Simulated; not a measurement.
All numbers below come from DFT PBE, scalar-relativistic, plane waves, PAW, and for the lanthanide a 4f-in-core norm-conserving potential. All cells share a 690 eV cutoff and Γ-centred k meshes spaced at most about 0.3 Å⁻¹ (about 0.25 or finer for metals, 2π included). No spin polarisation.

Each guess is relaxed in cell and atoms at zero pressure, on a coarse mesh first where it starts far from rest and then on a converged one. The steps can't lower the symmetry of the start, but it can rise. Energies are static (0 K, no zero-point motion).

Two unrelaxed guesses for Li₃Tm:

A.

Space group Fm-3m (No. 225). a = 6.627 Å, b = 6.627 Å, c = 6.627 Å, α = 90.00°, β = 90.00°, γ = 90.00°
| atom | site | symmetry | x | y | z |
| --- | --- | --- | --- | --- | --- |
| Li | 8c | -43m | 0.2500 | 0.7500 | 0.7500 |
| Li | 4b | m-3m | 0.5000 | 0.0000 | 0.0000 |
| Tm | 4a | m-3m | 0.0000 | 0.0000 | 0.0000 |

B.

Space group P4/mmm (No. 123). a = 2.953 Å, b = 2.953 Å, c = 7.110 Å, α = 90.00°, β = 90.00°, γ = 90.00°
```csv
atom,site,symmetry,x,y,z
Li,1c,4/mmm,0.5000,0.5000,0.0000
Li,2g,4mm,0.0000,0.0000,0.3221
Tm,1d,4/mmm,0.5000,0.5000,0.5000
```

Task: Where do they end, and which end is lower?

Result: B ends lower, by 120 meV/atom. A: Fm-3m at 18.2 Å³/atom → Fm-3m (BiF3 (D0_3) type) at 22.6 Å³/atom; B: P4/mmm at 15.5 Å³/atom → P4/mmm at 22.2 Å³/atom. Counting all near atoms (those within 1.25 times the shortest distance at each site; a plus sign parts nearer from farther groups; a slash parts the counts of unlike sites), the end of A has Li 8+6, Tm 8+6 and the end of B has Li 8+4/13, Tm 14. End of A. Conventional cell: a = 7.125 Å. Around Li on a site of symmetry -43m lie 4 Li at 3.09 Å, 4 Tm at 3.09 Å and 6 Li at 3.56 Å; around Li on a site of symmetry m-3m lie 8 Li at 3.09 Å and 6 Tm at 3.56 Å; Tm has 8 Li at 3.09 Å and 6 Li at 3.56 Å. End of B. Conventional cell: a = 3.449 Å, c = 7.482 Å. Li on a site of symmetry 4/mmm is surrounded by 8 Li at 2.91 Å, 4 Li at 3.45 Å and 2 Tm at 3.74 Å; Li on a site of symmetry 4mm is surrounded by 4 Li at 2.91 Å, 1 Li at 3.17 Å, 4 Tm at 3.26 Å and 4 Li at 3.45 Å; Tm is surrounded by 8 Li at 3.26 Å, 4 Tm at 3.45 Å and 2 Li at 3.74 Å.

Ends held by symmetry can be saddle points. Even the lowest of the cells shown lies +0.12 eV/atom against the elements. Some structure types and database cells were kept out of the candidates from the start, so a known form may be missing.

The lanthanide is trivalent by construction, without f bands, f moments or other valences. The reference runs of the other elements, and any phases without the lanthanide, used 420 eV, which shifts energies against them by under 10 meV/atom. The lanthanide's reference is the lowest of its hcp, dhcp and fcc cells.
